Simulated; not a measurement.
An input:

```yaml
crystal:
  lattice:
    - [1.6715560569, 0.0, 0.0]
    - [0.0, 1.6715560569, 0.0]
    - [0.0, 0.0, 1.6715560569]
  atoms:
    - { symbol: C, position: [0.0, 0.0, 0.0] }
hamiltonian:
  xc: lda
  pseudopotentials:
    kind: paw
    paw:
      C: "pseudopotentials/C.paw"
basis:
  ecutwfc: 420
  fft_grid_basis: typed
kpoints:
  mp_grid: { grid: [20, 20, 20], shift: [0, 0, 0] }
magnetization:
  spin_polarized: false
scf:
  occupations: { method: fermi_dirac, width: 0.1 }
  lower_state_search: "off"
output:
  stress: true
```

and its output:

```
Warning: the record states the generating functional pbe (its physics header spells it `PBE`), which answers neither for hamiltonian.xc's functional nor for the lda family's — results may be inconsistent (PPs are generated against a specific XC)
Engine: dft, x86_64-unknown-linux-gnu
Pseudopotentials: kind: paw
Pseudopotential: C, paw, valence charge 4, recommended cutoff 420 eV (normal) 
Functional definition: SPW92
  exchange = slater_x
  correlation = pw_c
Crystal: 1 atoms, lattice volume = 4.670 Å³
Basis set: ecut = 420 eV, 81 PW (Γ)
Bands: 6, of which v1, the nominal top of the filled ones, is band 2 counted from 1 (1 counted from 0)
Symmetry: 48 space group operations
Space group: Pm-3m (ITA 221), of the structure as read, at distance tolerance 1.7e-5 Å
k-points: 286 of 8000
Non-local potential: C, projectors of the file, l = 0: 2, l = 1: 2, l = 2: 1
PAW form: soft (Blöchl's): semilocal exchange-correlation on the pseudo side does not see the compensation charge
PAW frozen core: C, regenerated for the run's functional, and the local potential with it (the file was generated under x = pbe(κ = 0.804, μ = 0.2195149727645171), c = pbe(β = 0.06672455060314922))
PAW one-centre angular grid: C, 110 points (default); XC on 64 Gauss nodes
Initial density: superposition of atomic densities (neutral atoms: chi_scale 0, normalization atom), corrected by the library's trained network
Initial wavefunctions: pseudopotential atomic-orbital guess
Functional: x = slater, c = lda
SCF iter   1: F=—  HF=-240.244591 eV  |F-HF|=—  |Δ(HF+E_count)|=         —  Δρ=1.49e-2  dr2=2.84e-3  ethr=1.77e-3  ⟨swp⟩=4.9  Hψ=13296  notcnv=0
SCF iter   2: F=—  HF=-240.243942 eV  |F-HF|=—  |Δ(HF+E_count)|=   6.49e-4  Δρ=6.94e-3  dr2=5.68e-4  ethr=7.11e-5  ⟨swp⟩=1.0  Hψ=4004  notcnv=0
SCF iter   3: F=—  HF=-240.243850 eV  |F-HF|=—  |Δ(HF+E_count)|=   9.19e-5  Δρ=4.03e-4  dr2=1.77e-6  ethr=1.42e-5  ⟨swp⟩=1.1  Hψ=1754  notcnv=0
SCF iter   4: F=—  HF=-240.243850 eV  |F-HF|=—  |Δ(HF+E_count)|=   4.07e-8  Δρ=1.55e-5  dr2=3.71e-9  ethr=4.43e-8  ⟨swp⟩=1.9  Hψ=2008  notcnv=0
iter 5 did not close the SCF: its close was put off for the readings that it lacked (scf_convergence_deferred on its scf_iter line)
SCF iter   5: F=-240.243850 eV  HF=-240.243850 eV  |F-HF|=2.68e-11  |Δ(HF+E_count)|=  1.58e-10  Δρ=2.33e-6  dr2=5.79e-11  ethr=9.27e-11  ⟨swp⟩=2.2  Hψ=2224  notcnv=0
SCF iter   6: F=-240.243850 eV  HF=-240.243850 eV  |F-HF|=2.56e-13  |Δ(HF+E_count)|=  2.69e-11  Δρ=1.47e-7  dr2=4.68e-13  ethr=1.45e-12  ⟨swp⟩=1.0  Hψ=4279  notcnv=0
SCF 1 converged in 6 iterations: F = -240.243850 eV  dr2 = 4.68e-13
SCF converged after 6 iterations
Free energy (F): -240.243850 eV
Harris-Foulkes:  -240.243850 eV  (|F-HF|=2.56e-13)
Internal energy: -240.236104 eV  (E = F + TS)
E sigma→0 (E₀):  -240.239977 eV
Entropy (-TS):   -0.007746 eV (-7.746 meV/atom)
Fermi energy:    18.215262 eV
--- Per-component energies (eV) ---
  E_band       = 32.381265
  E_kinetic    = 94.016791
  E_local      = -31.358713  (includes V_loc(G=0)·N_el)
  E_nonlocal   = 28.235329
  E_hartree    = 4.892688
  E_xc         = -49.141915
  E_vxc        = -61.211870  (∫ρ·V_xc dr)
  E_paw        = -91.407580  (= ΣΔE_a)
  E_vpaw       = -7.085656  (= ΣTr[D̂ρ^β])
  E_aug_tail   = 0.000007  (compensation charges beyond the density's cutoff)
  E_ewald      = -195.535544
  E_core_change = 0.062833  (= ΣΔE_core)
  E_smearing   = -0.007746  (= −TS)
  E_closure    = 0.000000  (closes the sum)
  Σ components = -240.243850   (vs F -240.243850, Δ=0.00e0)
--- Stress (GPa, compression-positive) ---
       60.530873      -0.000000       0.000000
        0.000000      60.530873      -0.000000
        0.000000      -0.000000      60.530873
  P = ⅓ Tr σ = 60.5309 GPa (605.309 kbar)
```

The run behind this took 0.66 s of wall time on 2 threads of Intel Xeon 6975P-C (Granite Rapids). The host was shared, so the time is rough. The program was a development build.
